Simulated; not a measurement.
An input:

```yaml
crystal:
  lattice:
    - [3.183811119, 0.0, 0.0]
    - [-1.5919055595, 2.7572613099, 0.0]
    - [0.0, 0.0, 5.1185816931]
  atoms:
    - { symbol: Zr, position: [0.3333333333, 0.6666666667, 0.25] }
    - { symbol: Zr, position: [0.6666666667, 0.3333333333, 0.75] }
hamiltonian:
  xc: pbesol
  pseudopotentials:
    kind: paw
    paw:
      Zr: "pseudopotentials/Zr.paw"
basis:
  ecutwfc: 420
  fft_grid_basis: typed
kpoints:
  mp_grid: { grid: [19, 19, 10], shift: [0, 0, 0] }
magnetization:
  spin_polarized: false
scf:
  occupations: { method: fermi_dirac, width: 0.1 }
```

Terminal output

```
Warning: the record states the generating functional pbe (its physics header spells it `PBE`), which answers neither for hamiltonian.xc's functional nor for the pbesol family's — results may be inconsistent (PPs are generated against a specific XC)
Engine: dft, x86_64-unknown-linux-gnu
Pseudopotentials: kind: paw
Pseudopotential: Zr, paw, valence charge 12, recommended cutoff 420 eV (normal) 
Functional definition: PBEsol
  exchange = pbesol_x
  correlation = pbesol_c
Crystal: 2 atoms, lattice volume = 44.934 Å³
Basis set: ecut = 420 eV, 881 PW (Γ)
Bands: 16, of which v1, the nominal top of the filled ones, is band 12 counted from 1 (11 counted from 0)
Symmetry: 24 space group operations
Space group: P63/mmc (ITA 194), of the structure as read, at distance tolerance 3.6e-5 Å
k-points: 240 of 3610
Non-local potential: Zr, projectors of the file, l = 0: 3, l = 1: 2, l = 2: 2, l = 3: 2
PAW form: soft (Blöchl's): semilocal exchange-correlation on the pseudo side does not see the compensation charge
PAW frozen core: Zr, regenerated for the run's functional, and the local potential with it (the file was generated under x = pbe(κ = 0.804, μ = 0.2195149727645171), c = pbe(β = 0.06672455060314922))
PAW one-centre angular grid: Zr, 590 points (default); XC on 64 Gauss nodes
Initial density: superposition of atomic densities (neutral atoms: chi_scale 0, normalization atom), corrected by the library's trained network
Initial wavefunctions: pseudopotential atomic-orbital guess
Functional: x = pbesol(κ = 0.804, μ = 0.12345679012345678), c = pbesol(β = 0.046)
SCF iter   1: F=—  HF=-8257.306130 eV  |F-HF|=—  |Δ(HF+E_count)|=         —  Δρ=3.23e-3  dr2=1.76e-3  ethr=1.77e-3  ⟨swp⟩=4.8  Hψ=16313  notcnv=0
SCF iter   2: F=—  HF=-8257.305140 eV  |F-HF|=—  |Δ(HF+E_count)|=   9.90e-4  Δρ=1.87e-3  dr2=5.61e-4  ethr=7.33e-6  ⟨swp⟩=2.6  Hψ=8307  notcnv=0
SCF iter   3: F=—  HF=-8257.305270 eV  |F-HF|=—  |Δ(HF+E_count)|=   1.30e-4  Δρ=1.96e-4  dr2=1.46e-5  ethr=2.34e-6  ⟨swp⟩=2.2  Hψ=4772  notcnv=0
SCF iter   4: F=—  HF=-8257.305268 eV  |F-HF|=—  |Δ(HF+E_count)|=   2.22e-6  Δρ=8.13e-5  dr2=1.92e-6  ethr=6.10e-8  ⟨swp⟩=2.8  Hψ=6582  notcnv=0
iter 5 did not close the SCF: its close was put off for the readings that it lacked (scf_convergence_deferred on its scf_iter line)
SCF iter   5: F=-8257.305268 eV  HF=-8257.305268 eV  |F-HF|=1.64e-8  |Δ(HF+E_count)|=   4.07e-7  Δρ=1.16e-5  dr2=4.47e-8  ethr=8.01e-9  ⟨swp⟩=2.1  Hψ=6242  notcnv=0
SCF iter   6: F=-8257.305268 eV  HF=-8257.305268 eV  |F-HF|=1.77e-9  |Δ(HF+E_count)|=   1.08e-8  Δρ=3.48e-6  dr2=3.14e-9  ethr=1.86e-10  ⟨swp⟩=1.0  Hψ=11509  notcnv=0
SCF 1 converged in 6 iterations: F = -8257.305268 eV  dr2 = 3.14e-9
SCF converged after 6 iterations
Free energy (F): -8257.305268 eV
Harris-Foulkes:  -8257.305268 eV  (|F-HF|=1.77e-9)
Internal energy: -8257.236183 eV  (E = F + TS)
E sigma→0 (E₀):  -8257.270726 eV
Entropy (-TS):   -0.069084 eV (-34.542 meV/atom)
Fermi energy:    14.426928 eV
--- Per-component energies (eV) ---
  E_band       = -180.564709
  E_kinetic    = 666.880685
  E_local      = -1223.083593  (includes V_loc(G=0)·N_el)
  E_nonlocal   = 164.784470
  E_hartree    = 377.709461
  E_xc         = -320.945585
  E_vxc        = -380.732755  (∫ρ·V_xc dr)
  E_paw        = -5800.626327  (= ΣΔE_a)
  E_vpaw       = -163.831096  (= ΣTr[D̂ρ^β])
  E_aug_tail   = 0.000048  (compensation charges beyond the density's cutoff)
  E_ewald      = -2122.286783
  E_core_change = 0.331441  (= ΣΔE_core)
  E_smearing   = -0.069084  (= −TS)
  E_closure    = 0.000000  (closes the sum)
  Σ components = -8257.305268   (vs F -8257.305268, Δ=0.00e0)
```

Cost: a run of the calculation behind this (2 atoms in its input) took 1.2 s of wall time on 4 threads (processor not recorded). The program was a development build.
